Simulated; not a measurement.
# Relaxing HfOs₃

The calculation used DFT PBE, scalar-relativistic, plane waves, PAW. Cutoff 420 eV, Γ-centred k mesh, Gaussian smearing, no spin polarisation in the final step.

HfOs₃ was placed on the BiF3 (D0_3) structure type (Fm-3m, No. 225), with Hf in place of Bi, Os in place of F, at a guessed volume.

```
Hf Os
1.0
     0.00000    3.23925    3.23925
     3.23925    0.00000    3.23925
     3.23925    3.23925    0.00000
Hf Os
1 3
Direct
  0.00000 0.00000 0.00000
  0.50000 0.50000 0.50000
  0.25000 0.25000 0.25000
  0.75000 0.75000 0.75000
```

Cell and atoms relax at zero pressure; the relaxation can't lower the symmetry of the start. After a coarse first stage the cell is made exact in the group found at 0.06 Å.

The zero of energy is the elements' standard structures at the same level; no fitted shifts are applied.

**Question.** Describe the relaxed structure.

**Answer.** It keeps Fm-3m (No. 225). The result has the BiF3 (D0_3) structure. Conventional cell: a = 6.346 Å. Around Hf lie 8 Os at 2.75 Å and 6 Os at 3.17 Å; around Os on Wyckoff site b (1 atom of the primitive cell) lie 8 Os at 2.75 Å and 6 Hf at 3.17 Å; Os on Wyckoff site c (2 atoms of the primitive cell) has 4 Hf at 2.75 Å, 4 Os at 2.75 Å and 6 Os at 3.17 Å.

Space group Fm-3m (No. 225). a = 6.346 Å, b = 6.346 Å, c = 6.346 Å, α = 90.00°, β = 90.00°, γ = 90.00°
| atom | site | symmetry | x | y | z |
| --- | --- | --- | --- | --- | --- |
| Hf | 4a | m-3m | 0.0000 | 0.0000 | 0.0000 |
| Os | 4b | m-3m | 0.5000 | 0.0000 | 0.0000 |
| Os | 8c | -43m | 0.2500 | 0.7500 | 0.7500 |

**Question.** What are its volume, energy, density and gap?

**Answer.** The volume per atom is 15.97 Å³ and the density is 19.47 g/cm³. The energy over the elements is 0.30 eV/atom and the gap on the 12×12×12 mesh is 0 eV (a metal).

The final run used a 12×12×12 mesh on its 4-atom cell and 0.10 eV smearing. The k mesh leaves about 4 meV/atom of noise in metals. Spin–orbit coupling is left out. Symmetry constrained the relaxation, so the result can be a saddle point.

Cost: 4 runs of about 1.3 core-minutes in all, on Arm Neoverse V1 (shared hosts).